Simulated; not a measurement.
One element of this relaxed crystal is hidden as X:

```
cell (Å)
  0.000 3.144 3.144
  3.144 0.000 3.144
  3.144 3.144 0.000
  X 0.0000 0.0000 0.0000
  Te 0.5000 0.5000 0.5000
```

All-electron LAPW under PBE, scalar-relativistic and without spin polarisation, finds it within 0.01 GPa of zero pressure, with a formation energy of -0.29 eV/atom from the elements, no gap. The structure needn't be the ground state.

Problem. Which element is X?

Solution. In, which makes the crystal InTe. This is the case that was computed; others weren't tested.

Run times: of two timed runs behind this (inputs of 2 atoms), the shorter needed 6.3 s of wall time and the longer 31 s, on one thread of Arm Neoverse V2. The hosts were shared, and the program was a development build.
